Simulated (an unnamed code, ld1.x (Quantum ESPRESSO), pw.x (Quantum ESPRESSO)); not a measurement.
# Ag (Z = 47): does the RRKJ potential hold in the solid?

ld1.x (Quantum ESPRESSO) 7.5 input, shortened:

```
&input
   title='Ag', zed=47., rel=1, dft='PBE', iswitch=3,
   config='[Kr] 4d8 5s0 5p0'
 /
 &inputp
   pseudotype=2, tm=.false., lloc=-1, rcloc=1.45,
   nlcc=.true., new_core_ps=.true., rcore=0.80
 /
3
4S  1  0   2.00   0.00  1.50  1.50  0.0
4P  2  1   6.00   0.00  1.55  1.55  0.0
4D  3  2   8.00   0.00  1.50  1.50  0.0
 &test
   configts(1)='4s2 4p6 4d8 5s0 5p0'
 /
```

Crystal test: diamond Ag in pw.x 7.5, no spin, 8³ k-points, Fermi–Dirac smearing 0.01 Ry, cutoffs 100/400 Ry. The reference is all-electron LAPW (unnamed code) with the same functional, mesh and smearing; V0 and B0 come from Birch–Murnaghan fits to the pressures at five volumes. Errors are pseudo minus all-electron; Δ is the rms difference of the E(V) curves that follow from these fits, minima aligned, over ±6 % about the mean V0. Mesh and smearing are coarse, so the numbers serve the comparison and aren't converged zero-temperature values; the lattice is a test structure that the element need not adopt.

```
V (Å³/atom)  P all-electron (GPa)  P pseudo (GPa)
     28.561                  1.75            3.88
     29.312                  0.79            2.75
     30.064                 -0.02            1.79
     30.816                 -0.71            0.96
     31.567                 -1.30            0.26
```

All-electron: a0 = 6.217 Å (V0 = 30.04 Å³/atom), B0 = 30.1 GPa.

Pseudopotential: mean pressure error (GPa): +1.82. The pressure does not cross zero within the volumes sampled, so no fit is given. This is a poor potential for the solid.

Problem. At the middle volume, how do free energy and pressure move when the wave cutoff is lowered (ecutrho kept at four times it)?

Solution.

```csv
cutoff (Ry),shift of F (meV/atom),shift of P (GPa)
45,+2705.0,-74.94
60,+120.7,-7.75
80,+7.9,+0.43
```

The 8 pw.x runs together took about 12 min on one core of a shared server CPU.
